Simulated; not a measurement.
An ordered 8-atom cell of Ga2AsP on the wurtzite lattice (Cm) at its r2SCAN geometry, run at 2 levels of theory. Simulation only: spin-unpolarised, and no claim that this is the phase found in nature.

The r2SCAN input:
```yaml
crystal:
  lattice:
    - [7.2981028434, -1.9594000148, 0.0289341008]
    - [7.2981028434, 1.9594000148, 0.0289341008]
    - [-3.1800811124, 0.0, 5.9904833675]
  atoms:
    - { symbol: P, position: [0.0015775349, 0.0015775349, 0.6673699518] }
    - { symbol: P, position: [0.7487104939, 0.7487104939, 0.0824112141] }
    - { symbol: Ga, position: [0.1865576853, 0.1865576853, 0.8580794712] }
    - { symbol: Ga, position: [0.9336644135, 0.9336644135, 0.2738048899] }
    - { symbol: As, position: [0.4989650091, 0.4989650091, 0.1669372001] }
    - { symbol: As, position: [0.2519150718, 0.2519150718, 0.5846709866] }
    - { symbol: Ga, position: [0.6878105474, 0.6878105474, 0.3492125247] }
    - { symbol: Ga, position: [0.4407992442, 0.4407992442, 0.7675137616] }
kpoints:
  mp_grid: { grid: [8, 8, 4] }
  band_path:
    path:
      - [0.0, 0.0, 0.0]
      - [0.2730018601, -0.2730018601, 0.0]
      - [0.7269981399, 0.2730018601, 0.0]
      - [0.5, 0.5, 0.0]
      - [0.0, 0.0, 0.5]
      - [0.2499641698, -0.2499641698, 0.5]
      - [-0.2499641698, -0.7500358302, 0.5]
      - [-0.5, -0.5, 0.5]
      - [0.0, -0.5, 0.5]
    npoints: 1
hamiltonian:
  xc: r2scan
scf:
  occupations: { method: fixed }
  n_extra_bands: 6
output:
  forces: true
  stress: true
  eigenvalues: true
```

Main results, then, where recorded, the levels near the gap in eV from the Fermi energy (columns number the bands from 0), one row a point of the path (Γ, C, C₂, Y₂, M₂, D, D₂, A, L₂):
```
Crystal: 8 atoms, lattice volume = 171.687 Å³
Symmetry: 2 space group operations
Space group: Cm (ITA 8)
```
```
Basis set: ecut = 500 eV, 4361 PW (Γ)
k-points: 78 of 256 (time reversal used)
SCF converged after 8 iterations
Free energy (F): -26412.330896 eV
Fermi energy:    7.551346 eV
--- Forces (eV/Å), atoms counted from 1 ---
  atom   1  P     -0.00053      0.00000    -0.00072
  atom   2  P     -0.00135      0.00000    -0.00091
  atom   3  Ga      0.00075      0.00000      0.00094
  atom   4  Ga      0.00067      0.00000      0.00099
  atom   5  As    -0.00099      0.00000    -0.00192
  atom   6  As    -0.00165      0.00000      0.00152
  atom   7  Ga      0.00178      0.00000    -0.00044
  atom   8  Ga      0.00135      0.00000      0.00055
--- Stress (GPa, compression-positive) ---
        0.014929       0.000000      -0.008216
        0.000000      -0.063887       0.000000
       -0.008216       0.000000       0.024740
  P = ⅓ Tr σ = -0.0081 GPa (-0.081 kbar)
```
```tsv
band_43	band_44	band_45	band_46	band_47	band_48
-0.209	-0.025	0.000	1.348	1.580	1.725
-2.624	-2.177	-2.088	2.610	2.893	2.988
-2.624	-2.177	-2.088	2.610	2.893	2.988
-0.764	-0.738	-0.633	1.601	2.140	2.187
-1.263	-1.259	-0.777	1.803	2.032	2.901
-1.968	-1.661	-1.510	1.685	1.762	1.919
-1.968	-1.661	-1.510	1.685	1.762	1.919
-1.096	-1.043	-0.867	1.759	2.083	2.954
-2.219	-2.165	-1.276	1.586	1.737	1.816
```

r2SCAN gives a direct gap of 1.35 eV at Γ.

Problem. In the first input these blocks are replaced (the band path and keys that only write files left aside):
```yaml
kpoints:
  mp_grid: { grid: [4, 4, 4] }
hamiltonian:
  xc: hse06
```
What comes out?

Solution.
```
Basis set: ecut = 420 eV, 3373 PW (Γ)
k-points: 24 of 64 (time reversal used)
Exchange kernel: α = 0.2500, screened, ω = 0.2079 Å⁻¹, Wigner–Seitz truncation, v(0) = 1042.1636 eV·Å³, q-mesh 4×4×4
hybrid outer 1: dexx = +4.221e-2 eV, tail = 1.97e-4 eV
hybrid outer 2: dexx = +6.271e-6 eV, tail = 1.13e-7 eV, Δε = 3.19e-3 eV, ΔF = 2.20e-3 eV/Å
hybrid outer 3: dexx = +3.172e-9 eV, tail = 2.44e-9 eV, Δε = 7.49e-5 eV, ΔF = 3.64e-5 eV/Å
hybrid SCF converged: 3 outer / 16 inner (+4 warm-up)
Free energy (F): -26364.188963 eV
Fermi energy:    7.355010 eV
--- Forces (eV/Å), atoms counted from 1 ---
  atom   1  P     -0.00244      0.00000      0.00132
  atom   2  P       0.00119      0.00000    -0.01162
  atom   3  Ga      0.00415      0.00000      0.00336
  atom   4  Ga    -0.00285      0.00000      0.00523
  atom   5  As    -0.00847      0.00000    -0.00026
  atom   6  As    -0.00580      0.00000      0.00235
  atom   7  Ga      0.00474      0.00000    -0.00141
  atom   8  Ga      0.00947      0.00000      0.00106
--- Stress (GPa, compression-positive) ---
        0.441210       0.000000      -0.039926
        0.000000       1.168421       0.000000
       -0.039926       0.000000       0.494137
  P = ⅓ Tr σ = 0.7013 GPa (7.013 kbar)
```
```tsv
band_43	band_44	band_45	band_46	band_47	band_48
-0.199	-0.009	0.000	1.757	1.991	2.147
-2.743	-2.251	-2.155	3.030	3.336	3.409
-2.743	-2.251	-2.155	3.030	3.336	3.409
-0.784	-0.773	-0.659	2.012	2.585	2.627
-1.329	-1.291	-0.803	2.252	2.473	3.385
-2.033	-1.731	-1.558	2.092	2.170	2.321
-2.033	-1.731	-1.558	2.092	2.170	2.321
-1.148	-1.051	-0.900	2.216	2.509	3.441
-2.312	-2.247	-1.321	1.984	2.148	2.218
```
HSE06 gives a direct gap of 1.76 eV at Γ. The mean pressure at these positions is +0.7 GPa, compression counted positive. (The program warns that its thresholds are loose for a hybrid's stress.)

Small level splittings and stresses of the hybrids carry the error of their coarser meshes.

Totals of different functionals can't be compared.

Spin-orbit coupling is left out.

Time and hardware: 5 timed runs behind this (inputs of 8 atoms) took 34 s to 6.2 min of wall time each (median 1.7 min), on 4 threads of Arm Neoverse V1. For example: r2SCAN single point, 50 s; r2SCAN relaxation, 1.9 min; HSE06 single point, 6.2 min. Launch command: `dft run input.yaml --threads 4 --pin off --max-ram 6451MiB --backend cpu --events-out ev --progress --plain --runs-dir out`. This isn't a like-for-like benchmark. The hosts were shared, and the program was a development build.
